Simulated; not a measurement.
A set of 12 reactions (hydrogen abstraction), with CCSD(T)/CBS values in kJ/mol:

| reaction | ΔE |
| --- | --- |
| `[OH][InH][F]` + `F[C](F)F`• → `[OH][In][F]`• + `FC(F)F` | -173.2 |
| `CCOCC` + H• → `[CH2]COCC`• + H₂ | 4.5 |
| `[SH][SnH]([Cl])[Cl]` + F• → `[SH][Sn]([Cl])[Cl]`• + H–F | -285.3 |
| `CCOCC` + `[OH]`• → `[CH2]COCC`• + H₂O | -64.5 |
| `[NH2][InH][OH]` + `[OH]`• → `[NH2][In][OH]`• + H₂O | -216.1 |
| `[NH2][GeH2][Cl]` + `F[C](F)F`• → `[NH][GeH2][Cl]`• + `FC(F)F` | 16.6 |
| `O[Si](O)(O)Cl` + H• → `[O][Si](O)(O)Cl`• + H₂ | 85.7 |
| `[NH2][GeH2][Cl]` + `[OH]`• → `[NH][GeH2][Cl]`• + H₂O | -34.0 |
| `CO[AsH2]` + Cl• → `CO[AsH]`• + HCl | -128.6 |
| `F[SiH](F)Cl` + F• → `F[Si](F)Cl`• + H–F | -162.8 |
| `[NH2][GeH2][Cl]` + `[SiH3]`• → `[NH][GeH2][Cl]`• + SiH₄ | 88.6 |
| `C[SiH](F)F` + H• → `C[Si](F)F`• + H₂ | -29.9 |

Program: an electronic-structure code. Geometries: PBE0-D4/def2-TZVP. ΔE: electronic, gas phase. CCSD(T)/CBS is the MP2 limit (def2-TZVPP, def2-QZVPP) plus CCSD(T) − MP2 in def2-TZVPP, frozen cores. This one scheme is used for every species, atoms too. DFT in def2-TZVPP. B3LYP here is the variant with VWN-RPA as its local correlation; programs differ in this. Open shells (•) are unrestricted, without spin–orbit coupling. Spin–orbit coupling would lower the free atoms: a little for Cl, F. def2 core potentials past Kr. For As, Ge, In, Sn outer-core shells are correlated without core-valence functions, so the limit isn't a true one: a few kJ/mol of doubt a bond, and 10 to 20 or more in all where bonds break to atoms. Scalar relativity is left out up to krypton. Each species was taken in one conformer, which may not be the lowest.

Question: Give the mean, mean absolute and largest difference (level minus CCSD(T)/CBS, kJ/mol) for: B3LYP-D4, ωB97X-V, PBE, r2SCAN, PBE0, MP2/def2-TZVPP, SCS-MP2/def2-TZVPP, CCSD/def2-TZVPP, CCSD(T)/def2-TZVPP, HF/def2-QZVPP, MP2/def2-QZVPP, SCS-MP2/def2-QZVPP, MP2/CBS(def2), CCSD/CBS(def2). (An estimate is asked.)

Answer: The calculation gave: 
```
             level   mean  mean absolute  largest
          B3LYP-D4   -6.5            8.1    -27.0
           ωB97X-V    5.3            8.5     17.1
               PBE  -12.0           14.5    -38.4
            r2SCAN   -7.1            8.6    -22.8
              PBE0   -0.3            3.1     -6.1
    MP2/def2-TZVPP    3.5           13.2     34.4
SCS-MP2/def2-TZVPP    5.6            6.2     11.2
   CCSD/def2-TZVPP    5.3           10.2     21.1
CCSD(T)/def2-TZVPP    3.6            6.0     12.8
     HF/def2-QZVPP   29.5           48.3    113.9
    MP2/def2-QZVPP    1.2           16.2     38.2
SCS-MP2/def2-QZVPP    3.4            4.9     15.0
     MP2/CBS(def2)   -0.1           18.5     41.0
    CCSD/CBS(def2)    1.7            4.3      8.3
```

The largest T1 diagnostic in the set is 0.021, for `[OH][In][F]`• (customary mark 0.045).

CCSD(T)/CBS is a level of theory with its own doubt, and the functionals carry their triple-zeta basis error, so these figures describe this set and don't rank the functionals.

Wall-clock times of runs on species here (2 to 15 atoms): PBE0-D4/def2-TZVPP single point (27 runs), 0.05 to 19 s each on 2 to 4 threads, plus one NVIDIA H100 GPU for one of the runs; B3LYP-D4/def2-TZVPP single point (27 runs), 0.1 to 17 s each on 2 to 4 threads, plus one NVIDIA H100 GPU for one of the runs; CCSD(T)/def2-QZVPP single point (13 runs), 0.15 to 44 s each on 2 to 4 threads, plus one NVIDIA H100 GPU for 5 of the runs; CCSD(T)/def2-TZVPP single point (27 runs), 0.1 s to 4.2 min each on 2 to 4 threads, plus one NVIDIA H100 GPU for 8 of the runs; PBE0-D4/def2-TZVP relaxation (27 runs), 0.15 to 81 s each on 2 to 4 threads, plus one NVIDIA H100 GPU for 3 of the runs; PBE0-D4/def2-TZVP vibrational analysis (25 runs), 0.15 s to 3.5 min each on 2 to 4 threads, plus one NVIDIA H100 GPU for 2 of the runs. They ran on various AMD EPYC, Arm Neoverse and Intel Xeon processors (where recorded). Some hosts and some GPUs were shared, so the times are rough. The program was a development build.
